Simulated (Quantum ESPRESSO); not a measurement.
Runs of Quantum ESPRESSO 7.5 on TaSe2. It takes space group Fm-3m (No. 225, cubic). Conventional cell: a = 6.375 Å, b = 6.375 Å, c = 6.375 Å, α = 90.00°, β = 90.00°, γ = 90.00°. Around Ta (site symmetry m-3m) lie 8 Se at 2.76 Å. Se (site symmetry -43m) is surrounded by 4 Ta at 2.76 Å. Measurements of this composition are mostly on another form, of space group No. 194.

| level | form of the LDA correlation | gap on the mesh (eV) | pressure (GPa) | moment (μB) |
| --- | --- | --- | --- | --- |
| PW91+U | - | none | 2.8 | 1.67 |
| PBEsol+U | - | none | (a) | 1.67 |
| RPBE+U | - | none | 5.4 | 1.67 |
| revPBE+U | - | none | 4.7 | 1.67 |
| LDA+U | PZ81 | none | (b) | 1.67 |

Alike in all rows: task single point; potentials or basis PseudoDojo 0.4.1 SR PBE standard; spin collinear, ferromagnetic start; Ta d U = 3 eV; cell as given; k mesh 5 × 5 × 5; cutoff (eV) 1170; smearing gaussian 0.05 eV.

**Question.** Fill in the values left out.

**Answer.** (a) -1.5; (b) -4.6.

Caveats: the potentials were made for another functional, which shifts forces and pressure.

A k mesh can miss the band edges, and the runs leave out spin-orbit coupling on Se, Ta.

A gap of «none» marks a metal or a gap under the smearing width.

Runs at the PBE level aren't shown here.

Wall-clock times with 3 atoms in the input: LDA+U single point, 59 s; RPBE+U single point, 61 s; revPBE+U single point, 67 s; PBEsol+U single point, 69 s; PW91+U single point, 98 s. They ran on 2 MPI ranks of Arm Neoverse V1. Launch command of the longest: `OMP_NUM_THREADS=1 mpirun -n 2 pw.x -nk 2 -in pw.in > pw.out`. Each time covers all that its run computed. The hosts were shared with other jobs.
